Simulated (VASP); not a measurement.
# RbBr2 (P4/mmm) in VASP: reference runs

How does RbBr2 come out in PBE? The cell is run as given and disturbed, then over a range of volumes.

All numbers are computed with VASP 6.6.1; they aren't measurements. Logs are shortened: lines on timing, memory, paths and dates and some standing lists are left out, and cuts for length are marked.

### Step 1. Starting point

The structure is tetragonal, space group P4/mmm (No. 123). Conventional cell: a = 4.891 Å, b = 4.891 Å, c = 5.059 Å, α = 90.00°, β = 90.00°, γ = 90.00°. Around Rb (site symmetry 4/mmm) lie 8 Br at 3.52 Å. Br (site symmetry mmm) is surrounded by 4 Br at 3.46 Å and 4 Rb at 3.52 Å.

The cell was built by a generator and needn't be a form met in nature.

### Step 2. Single point, PBE

The input, INCAR:

```
  PREC = Accurate
  ENCUT = 520
  EDIFF = 1E-7
  ISMEAR = -1
  SIGMA = 0.05
  LREAL = F
  LASPH = T
  NELM = 100
  ALGO = Normal
  ISIF = 2
  LWAVE = F
  LCHARG = T
  GGA = PE
  LELF = T
  LVHAR = T
  NBANDS = 18
```

The input, KPOINTS:

```
regular mesh
0
Gamma
  6 6 5
```

The input, POSCAR:

```
RbBr2
1.0
    4.8912800000      0.0000000000      0.0000000000
    0.0000000000      4.8912800000      0.0000000000
    0.0000000000      0.0000000000      5.0586600000
Rb Br
1 2
Direct
    0.0000000000      0.0000000000      0.5000000000
    0.0000000000      0.5000000000      0.0000000000
    0.5000000000      0.0000000000      0.0000000000
```

Potentials or basis: VASP PAW PBE potentials, release 64 (Rb_sv, Br).

Launch:

```console
cat potpaw_PBE.64/Rb_sv/POTCAR potpaw_PBE.64/Br/POTCAR > POTCAR
mpirun -np 1 vasp_std > vasp.out
```

OUTCAR:

```text
PREC = Accurate
   ENCUT = 520
   EDIFF = 1E-7
   ISMEAR = -1
   LREAL = F
   LASPH = T
   NELM = 100
   ISIF = 2
   GGA = PE

 ion  position               nearest neighbor table
   1  0.000  0.000  0.500-   2 3.52   3 3.52   2 3.52   3 3.52   2 3.52   2 3.52   3 3.52   3 3.52

   2  0.000  0.500  0.000-   1 3.52   1 3.52   1 3.52   1 3.52
   3  0.500  0.000  0.000-   1 3.52   1 3.52   1 3.52   1 3.52

  LATTYP: Found a simple tetragonal cell.
 ALAT       =     4.8912800000
 C/A-ratio  =     1.0342200815

  Lattice vectors:

 A1 = (   4.8912800000,   0.0000000000,   0.0000000000)
 A2 = (   0.0000000000,   4.8912800000,   0.0000000000)
 A3 = (   0.0000000000,   0.0000000000,   5.0586600000)

Analysis of symmetry for initial positions (statically):
=====================================================================
 Subroutine PRICEL returns:
 Original cell was already a primitive cell.

 Routine SETGRP: Setting up the symmetry group for a
 simple tetragonal supercell.

 Subroutine GETGRP returns: Found 16 space group operations
 (whereof 16 operations were pure point group operations)
 out of a pool of 16 trial point group operations.

The static configuration has the point symmetry D_4h.

Analysis of symmetry for dynamics (positions and initial velocities):
=====================================================================
 Subroutine PRICEL returns:
 Original cell was already a primitive cell.

 Routine SETGRP: Setting up the symmetry group for a
 simple tetragonal supercell.

 Subroutine GETGRP returns: Found 16 space group operations
 (whereof 16 operations were pure point group operations)
 out of a pool of 16 trial point group operations.

The dynamic configuration has the point symmetry D_4h.

 Subroutine INISYM returns: Found 16 space group operations
 (whereof 16 operations are pure point group operations),
 and found     1 'primitive' translations

----------------------------------------------------------------------------------------

                                     Primitive cell

  volume of cell :     121.0265

  direct lattice vectors                    reciprocal lattice vectors
     4.891280000  0.000000000  0.000000000     0.204445462  0.000000000  0.000000000
     0.000000000  4.891280000  0.000000000     0.000000000  0.204445462  0.000000000
     0.000000000  0.000000000  5.058660000     0.000000000  0.000000000  0.197680809

  length of vectors
     4.891280000  4.891280000  5.058660000     0.204445462  0.204445462  0.197680809

  position of ions in fractional coordinates (direct lattice)
     0.000000000  0.000000000  0.500000000
     0.000000000  0.500000000  0.000000000
     0.500000000  0.000000000  0.000000000

  ion indices of the primitive-cell ions
   primitive index   ion index
                 1           1
                 2           2
                 3           3

----------------------------------------------------------------------------------------

 KPOINTS: regular mesh

Automatic generation of k-mesh.
 Grid dimensions read from file:
 generate k-points for:    6    6    5

 Generating k-lattice:

  Cartesian coordinates                     Fractional coordinates (reciprocal lattice)
     0.034074244  0.000000000  0.000000000     0.166666667  0.000000000  0.000000000
     0.000000000  0.034074244  0.000000000     0.000000000  0.166666667  0.000000000
     0.000000000  0.000000000  0.039536162     0.000000000  0.000000000  0.200000000

  Length of vectors
     0.034074244  0.034074244  0.039536162

  Shift w.r.t. Gamma in fractional coordinates (k-lattice)
     0.000000000  0.000000000  0.000000000

 Subroutine IBZKPT returns following result:
 ===========================================

 Found     30 irreducible k-points:

 Following reciprocal coordinates:
            Coordinates               Weight
  0.000000  0.000000  0.000000      1.000000
  0.166667  0.000000  0.000000      4.000000
  0.333333  0.000000  0.000000      4.000000
  0.500000  0.000000  0.000000      2.000000
  0.166667  0.166667  0.000000      4.000000
  0.333333  0.166667  0.000000      8.000000
[... 16 lines left out ...]
  0.333333  0.000000  0.400000      8.000000
  0.500000  0.000000  0.400000      4.000000
 [... further k-points ...]
   k-points           NKPTS =     30   k-points in BZ     NKDIM =     30   number of bands    NBANDS=     18
   number of dos      NEDOS =    301   number of ions     NIONS =      3
   total plane-waves  NPLWV =  51840
   dimension x,y,z NGX =    36 NGY =   36 NGZ =   40
   dimension x,y,z NGXF=    72 NGYF=   72 NGZF=   80
   ions per type =               1   2
   NGX,Y,Z   is equivalent  to a cutoff of  12.24, 12.24, 13.15 a.u.
   NGXF,Y,Z  is equivalent  to a cutoff of  24.47, 24.47, 26.29 a.u.
 SYSTEM =  unknown system
   PREC   = accura    normal or accurate (medium, high low for compatibility)
   ISTART =      0    job   : 0-new  1-cont  2-samecut
   ICHARG =      2    charge: 1-file 2-atom 10-const
   ISPIN  =      1    spin polarized calculation?
   LNONCOLLINEAR =      F non collinear calculations
   LSORBIT =      F    spin-orbit coupling
   LASPH  =      T    aspherical Exc in radial PAW
   ENCUT  =  520.0 eV  38.22 Ry    6.18 a.u.   9.09  9.09  9.41*2*pi/ulx,y,z
   NELM   =    100;   NELMIN=  2; NELMDL= -5     # of ELM steps
   EDIFF  = 0.1E-06   stopping-criterion for ELM
   LREAL  =      F    real-space projection
   EDIFFG = 0.1E-05   stopping-criterion for IOM
   NSW    =      0    number of steps for IOM
   IBRION =     -1    ionic relax: 0-MD 1-quasi-New 2-CG
   NFREE  =      0    steps in history (QN), initial steepest desc. (CG)
   ISIF   =      2    stress and relaxation
   ISYM   =      2    0-nonsym 1-usesym 2-fastsym
   POTIM  = 0.5000    time-step for ionic-motion
   TEBEG  =    0.0;   TEEND  =   0.0 temperature during run
   PSTRESS=    0.0 pullay stress
   NELECT =      23.0000    total number of electrons
   NUPDOWN=      -1.0000    fix difference up-down
   EMIN   =  10.00;   EMAX   =-10.00  energy-range for DOS
   EFERMI =   0.00;   METHOD = LEGACY
   ISMEAR =    -1;   SIGMA  =   0.05  broadening in eV -4-tet -1-fermi 0-gaus
   EFERMI_NEDOS =   21; number of points for ismear=-14 and -15
   IALGO  =     38    algorithm
   IMIX   =      4    mixing-type and parameters
     AMIX     =   0.40;   BMIX     =  1.00
     AMIX_MAG =   1.60;   BMIX_MAG =  1.00
  volume/ion in A,a.u.               =      40.34       272.24
  Fermi-wavevector in a.u.,A,eV,Ry     =   0.941219  1.778646 12.053304  0.885893
  Thomas-Fermi vector in A             =   2.068708
   LORBIT       =      0    0 simple, 1 ext, 2 COOP (PROOUT), +10 PAW based schemes
   GGA     = PE    functional components
   LHFCALC =     F    Hartree Fock is set to
   AEXX    =    0.0000 exact exchange contribution
   IVDW    =     0    specifies the selected vdW correction
   LEPSILON=     F    determine dielectric tensor
   LRPA    =     F    only Hartree local field effects (RPA)
 non-spin polarized calculation
  energy-cutoff  :      520.00
  volume of cell :      121.03
 maximum number of plane-waves:      3290
   NGX = 19   NGY = 19   NGZ = 19

 number of electron      22.9999998 magnetization

 Free energy of the ion-electron system (eV)
  ---------------------------------------------------
  ext. energy  EPLUGINS =         0.00000000
  ---------------------------------------------------
  free energy    TOTEN  =        -7.16896066 eV

  energy without entropy =       -7.13863025  energy(sigma->0) =       -7.15379546

 E-fermi :  -0.9824     XC(G=0):  -7.1755

 val. band max:       -0.9839643084   @ k =   0.5000   0.3333   0.4000
 cond. band min:      -0.9699943569   @ k =   0.0000   0.0000   0.2000
 fundamental gap:      0.0139699515
 Fermi energy:        -0.9824312156

 k-point     1 :       0.0000    0.0000    0.0000
  band No.  band energies     occupation
      1     -26.3235      2.00000
      2     -14.7486      2.00000
      3     -13.9619      2.00000
      4     -10.4506      2.00000
      5     -10.4506      2.00000
      6     -10.4245      2.00000
[... 10 lines left out ...]
     17       6.3437      0.00000
     18       6.6945      0.00000

 k-point     2 :       0.1667    0.0000    0.0000
  band No.  band energies     occupation
      1     -26.3229      2.00000
      2     -14.7022      2.00000
      3     -14.0226      2.00000
      4     -10.4485      2.00000
      5     -10.4447      2.00000
      6     -10.4184      2.00000
[... 10 lines left out ...]
     17       6.6475      0.00000
     18       7.0522      0.00000

 k-point     3 :       0.3333    0.0000    0.0000
  band No.  band energies     occupation
      1     -26.3216      2.00000
      2     -14.5721      2.00000
      3     -14.1809      2.00000
      4     -10.4444      2.00000
      5     -10.4337      2.00000
      6     -10.4062      2.00000
[... 10 lines left out ...]
     17       7.1834      0.00000
     18       7.3978      0.00000

 k-point     4 :       0.5000    0.0000    0.0000
  band No.  band energies     occupation
      1     -26.3209      2.00000
      2     -14.4002      2.00000
      3     -14.3667      2.00000
      4     -10.4424      2.00000
      5     -10.4286      2.00000
      6     -10.4000      2.00000
[... 10 lines left out ...]
     17       7.1553      0.00000
     18       7.9354      0.00000

 k-point     5 :       0.1667    0.1667    0.0000
  band No.  band energies     occupation
      1     -26.3222      2.00000
      2     -14.6611      2.00000
      3     -14.0736      2.00000
      4     -10.4465      2.00000
      5     -10.4394      2.00000
      6     -10.4124      2.00000
[... 10 lines left out ...]
     17       6.8979      0.00000
     18       7.0409      0.00000

 k-point     6 :       0.3333    0.1667    0.0000
  band No.  band energies     occupation
      1     -26.3209      2.00000
      2     -14.5462      2.00000
      3     -14.2077      2.00000
      4     -10.4408      2.00000
      5     -10.4307      2.00000
      6     -10.4003      2.00000
[... 10 lines left out ...]
     17       6.8509      0.00000
     18       7.5458      0.00000

 k-point     7 :       0.5000    0.1667    0.0000
  band No.  band energies     occupation
      1     -26.3202      2.00000
      2     -14.3943      2.00000
      3     -14.3691      2.00000
      4     -10.4376      2.00000
      5     -10.4269      2.00000
      6     -10.3942      2.00000
[... 10 lines left out ...]
     17       6.9937      0.00000
     18       7.7789      0.00000

 k-point     8 :       0.3333    0.3333    0.0000
  band No.  band energies     occupation
      1     -26.3196      2.00000
      2     -14.4753      2.00000
      3     -14.2802      2.00000
      4     -10.4324      2.00000
      5     -10.4254      2.00000
      6     -10.3884      2.00000
[... 10 lines left out ...]
     17       7.1576      0.00000
     18       8.1152      0.00000
[... 229 lines left out ...]
     17       7.8158      0.00000
     18       8.3208      0.00000

 k-point    20 :       0.5000    0.5000    0.2000
  band No.  band energies     occupation
      1     -26.3177      2.00000
      2     -14.3633      2.00000
      3     -14.3633      2.00000
      4     -10.4560      2.00000
      5     -10.4560      2.00000
      6     -10.4185      2.00000
[... 10 lines left out ...]
     17       8.2091      0.00000
     18       8.3119      0.00000

 k-point    21 :       0.0000    0.0000    0.4000
  band No.  band energies     occupation
      1     -26.3213      2.00000
      2     -14.7936      2.00000
      3     -13.9515      2.00000
      4     -10.4319      2.00000
      5     -10.4319      2.00000
      6     -10.3121      2.00000
[... 10 lines left out ...]
     17       7.4061      0.00000
     18       7.4061      0.00000

 k-point    22 :       0.1667    0.0000    0.4000
  band No.  band energies     occupation
      1     -26.3207      2.00000
      2     -14.7391      2.00000
      3     -14.0087      2.00000
      4     -10.4558      2.00000
      5     -10.4303      2.00000
      6     -10.3278      2.00000
[... 10 lines left out ...]
     17       7.0100      0.00000
     18       7.1946      0.00000

 k-point    23 :       0.3333    0.0000    0.4000
  band No.  band energies     occupation
      1     -26.3196      2.00000
      2     -14.5885      2.00000
      3     -14.1652      2.00000
      4     -10.4995      2.00000
      5     -10.4272      2.00000
      6     -10.3615      2.00000
[... 10 lines left out ...]
     17       7.4260      0.00000
     18       7.4993      0.00000

 k-point    24 :       0.5000    0.0000    0.4000
  band No.  band energies     occupation
      1     -26.3190      2.00000
      2     -14.3920      2.00000
      3     -14.3648      2.00000
      4     -10.5197      2.00000
      5     -10.4257      2.00000
      6     -10.3792      2.00000
[... 10 lines left out ...]
     17       7.0003      0.00000
     18       8.1756      0.00000

 [... further k-points ...]

------------------------ aborting loop because EDIFF is reached ----------------------------------------

  FORCE on cell =-STRESS in cart. coord.  units (eV):
  Direction    XX          YY          ZZ          XY          YZ          ZX
  --------------------------------------------------------------------------------------
  -------------------------------------------------------------------------------------
  Total        0.0344878      0.0344878      0.0162532      0.0000000      0.0000000      0.0000000
  in kB        0.4565576      0.4565576      0.2151632      0.0000000      0.0000000      0.0000000
  external PRESSURE =       0.3760928 kB  Pullay stress =       0.0000000 kB

 VOLUME and BASIS-vectors are now :
 -----------------------------------------------------------------------------
  energy-cutoff  :      520.00
  volume of cell :      121.03
      direct lattice vectors                 reciprocal lattice vectors
     4.891280000  0.000000000  0.000000000     0.204445462  0.000000000  0.000000000
     0.000000000  4.891280000  0.000000000     0.000000000  0.204445462  0.000000000
     0.000000000  0.000000000  5.058660000     0.000000000  0.000000000  0.197680809

 POSITION                                       TOTAL-FORCE (eV/Angst)
 -----------------------------------------------------------------------------------
      0.00000      0.00000      2.52933         0.000000      0.000000      0.000000
      0.00000      2.44564      0.00000         0.000000      0.000000      0.000000
      2.44564      0.00000      0.00000         0.000000      0.000000      0.000000
 -----------------------------------------------------------------------------------
    total drift:                                0.000000      0.000000     -0.000000

  FREE ENERGIE OF THE ION-ELECTRON SYSTEM (eV)
  ---------------------------------------------------
  free  energy   TOTEN  =        -7.1689606609 eV

  energy  without entropy=       -7.1386302493  energy(sigma->0) =       -7.15379546
```

Run time: 55 s. Hardware: 1 thread of AMD EPYC 7R43 (Zen 3), shared host; peak memory 0.21 GiB.

Results:

```yaml
Free_energy: -7.1690 eV
Pressure: 0.0 GPa
Band_gap_on_the_k_mesh: none (metal or under the smearing width)
```

Caveat: an odd number of electrons without spin polarisation forces a metal; a magnetic or distorted state may lie lower.

[end of part 1 of 2]
